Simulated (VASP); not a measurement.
VASP 6.6.1 run: K2S

INCAR

```
LCHARG = .FALSE.
EDIFF = 1E-7
LASPH = .TRUE.
ISMEAR = -1
ENCUT = 520
LWAVE = .FALSE.
LREAL = .FALSE.
ISIF = 2
NELM = 69
SIGMA = 0.02
IBRION = -1
NSW = 0
NBANDS = 19
PREC = Accurate
GGA = 91
```

KPOINTS

```
KPOINTS created by Atomic Simulation Environment
0
Gamma
6 6 6
0 0 0
```

POSCAR

```
S  K
 1.0000000000000000
     0.0000000000000000    3.7027568515999998    3.7397844200999999
     3.7027568515999998    0.0000000000000000    3.7397844200999999
     3.7027568515999998    3.7027568515999998    0.0000000000000000
 S   K
   1   2
Cartesian
  0.0000000000000000  0.0000000000000000  0.0000000000000000
  1.8513784257999997  1.8513784257999997  1.8698922100499997
  5.5541352773999986  5.5541352773999986  5.6096766301500001
```

The recommended PBE PAW datasets give the neutral cell 24 valence electrons.

Command

```
mpirun -np 1 vasp_std
```

Question: Predict the outcome of this run.

Answer: It converged. Results: gap between bands v and c on the k mesh 2.37 eV; least direct gap on the k mesh 2.56 eV; pressure 0.2 GPa. Band v is the last that the valence electrons fill when counted band by band, and c is the next.

OSZICAR

```
N       E                     dE             d eps       ncg     rms          rms(c)
DAV:   1     0.158787718192E+03    0.15879E+03   -0.10881E+04  1140   0.109E+03
DAV:   2     0.197849144777E+01   -0.15681E+03   -0.15270E+03  1253   0.308E+02
DAV:   3    -0.106534977131E+02   -0.12632E+02   -0.12586E+02  1997   0.663E+01
DAV:   4    -0.109731415718E+02   -0.31964E+00   -0.31946E+00  1629   0.100E+01
DAV:   5    -0.109872577987E+02   -0.14116E-01   -0.14115E-01  1802   0.143E+00    0.530E+00
DAV:   6    -0.958832664310E+01    0.13989E+01   -0.37953E+00  1544   0.739E+00    0.482E+00
DAV:   7    -0.950413451435E+01    0.84192E-01   -0.95941E-01  1527   0.313E+00    0.352E+00
DAV:   8    -0.952953532043E+01   -0.25401E-01   -0.27294E-01  1272   0.200E+00    0.103E+00
DAV:   9    -0.951336353123E+01    0.16172E-01   -0.92403E-02  1311   0.865E-01    0.560E-01
DAV:  10    -0.951935904486E+01   -0.59955E-02   -0.11336E-02  1260   0.398E-01    0.164E-01
DAV:  11    -0.951882655449E+01    0.53249E-03   -0.56289E-03  1334   0.231E-01    0.110E-01
DAV:  12    -0.951917144723E+01   -0.34489E-03   -0.24008E-03  1272   0.144E-01    0.116E-01
DAV:  13    -0.951914763265E+01    0.23815E-04   -0.91989E-04  1343   0.925E-02    0.189E-02
DAV:  14    -0.951915110127E+01   -0.34686E-05   -0.28173E-05  1382   0.234E-02    0.959E-03
DAV:  15    -0.951915128694E+01   -0.18568E-06   -0.49722E-06  1275   0.715E-03    0.268E-03
DAV:  16    -0.951915149845E+01   -0.21151E-06   -0.45751E-07  1396   0.259E-03    0.134E-03
DAV:  17    -0.951915152820E+01   -0.29747E-07   -0.28659E-07  1072   0.196E-03
   1 F= -.95191515E+01 E0= -.95191515E+01  d E =-.216171E-10
```

Standard output (part)

```
POSCAR found type information on POSCAR S K
 POSCAR found :  2 types and       3 ions
 LDA part: xc-table for (Slater(with rela. corr.)+CA(PZ))
 , standard interpolation
 POSCAR, INCAR and KPOINTS ok, starting setup
 WAVECAR not read
 entering main loop
```

On sound settings PBE gives a gap of 2.35 eV on its mesh and a pressure of 0.3 GPa for the intended cell.

Run time: the VASP run behind this (3 atoms in its input) took 70 s on one MPI rank of Intel Xeon Platinum 8488C. The host was shared with other jobs.
